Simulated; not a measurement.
PtRh:

```xyz
2
Lattice="0.0000 2.5833 2.5833 2.5833 0.0000 2.5833 2.5833 2.5833 0.0000" Properties=species:S:1:pos:R:3 pbc="T T T"
Rh    2.5833    2.5833    2.5833
Pt    0.0000    0.0000    0.0000
```

The cell was built by a generator and needn't be a form met in nature.

| Quantity | Value |
| --- | --- |
| Program | unnamed code |
| Task | relaxation of cell and atoms |
| Functional | PBEsol |
| Potentials or basis | built-in PAW |
| Cutoff | 420 eV (not typed: the program's choice for these potentials) |
| k mesh | 9 × 9 × 9 |
| Occupations | fermi-dirac, width 0.05 eV |
| Spin | no spin polarisation |

At the start: volume 17.24 Å³/atom.

Problem. Where does the relaxation end?

Solution. It ends after 5 steps and the volume is 16.53 Å³/atom (-4.1 %); space group Fm-3m (No. 225, to 0.05 Å).

The path:
| step | energy change (eV) | largest force (eV/Å) | volume (Å³) |
| --- | --- | --- | --- |
| 1 | 0.0000 | 0.0000 | 34.48 |
| 2 | -0.0374 | 0.0000 | 33.18 |
| 3 | -0.0378 | 0.0000 | 33.05 |
| 4 | -0.0378 | 0.0000 | 33.06 |
| 5 | -0.0371 | 0.0000 | 33.06 |

Final structure:
```
CELL_PARAMETERS angstrom
0.00000 2.54737 2.54737
2.54737 0.00000 2.54737
2.54737 2.54737 0.00000
ATOMIC_POSITIONS crystal
Rh 0.50000 0.50000 0.50000
Pt 0.00000 0.00000 0.00000
```

Caveat: the plane-wave basis is chosen anew once the cell has moved, so the energies of steps on either side of that aren't comparable; the PAW data sets come from PBE, with cores solved anew for the run's functional, which leaves a small shift of forces and pressure.

The PBEsol cell relaxation behind this (2 atoms in its input) took 4.9 s on 2 threads of Arm Neoverse V2, with a peak memory of 0.32 GiB. Command: `dft run input.yaml --threads 2 --pin off --max-ram 5632MiB --backend cpu --events-out ev --progress --plain --runs-dir out`. The host was shared, and the program was a development build.
